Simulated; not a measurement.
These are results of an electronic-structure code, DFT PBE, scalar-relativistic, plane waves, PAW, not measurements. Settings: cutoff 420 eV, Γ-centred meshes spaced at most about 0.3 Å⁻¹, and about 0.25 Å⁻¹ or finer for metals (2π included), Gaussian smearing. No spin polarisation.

Temperature and zero-point effects are left out.

Two relaxed structures of Zr3SiF2:

1.

```
Zr Si F
1.0
     5.43788    0.00000    0.00000
    -2.71894    4.70934    0.00000
     0.00000    0.00000    4.62691
Zr Si F
3 1 2
Direct
  0.33333 0.66667 0.50000
  0.66667 0.33333 0.50000
  0.00000 0.00000 0.50000
  0.00000 0.00000 0.00000
  0.33333 0.66667 0.00000
  0.66667 0.33333 0.00000
```

2.

```
Zr Si F
1.0
     3.11847    1.80045    4.04826
    -3.11847    1.80045    4.04826
     0.00000   -3.60090    4.04826
Zr Si F
3 1 2
Direct
  0.00000 0.50000 0.00000
  0.50000 0.00000 0.00000
  0.00000 0.00000 0.50000
  0.00000 0.00000 0.00000
  0.72517 0.72517 0.72517
  0.27483 0.27483 0.27483
```

Question: Which form is favoured at zero pressure, and by what margin per atom?

Answer: Cell 2 is lower, by 0.34 eV/atom. Cell 1 has space group P6/mmm (No. 191), 19.7 Å³/atom and no gap on its mesh; cell 2 has space group R-3m (No. 166), 22.7 Å³/atom and no gap. The shortest distance is 2.31 Å (Zr–F and Zr–Si) in cell 1 and 2.23 Å (Zr–F) in cell 2. The lower one is the more open, so pressure narrows the difference. In cell 1, around Zr on a site of symmetry -6m2 lie 2 F at 2.31 Å and 6 Zr at 3.14 Å; around Si lie 2 Zr at 2.31 Å; F has 2 Zr at 2.31 Å; 1 more site not described. In cell 2, around Zr lie 2 F at 2.23 Å, 2 Si at 2.71 Å and 4 Zr at 3.12 Å; Si has 6 Zr at 2.71 Å; F has 3 Zr at 2.23 Å. Both come from invented guesses. The lowest form computed isn't among them: it has space group P-3m1 (No. 164), 17.1 Å³/atom and lies 0.45 eV/atom below the best shown.

Cells relaxed within their symmetry can be saddle points. Some structure types and database cells were kept out of the candidates from the start, so a known form may be missing.
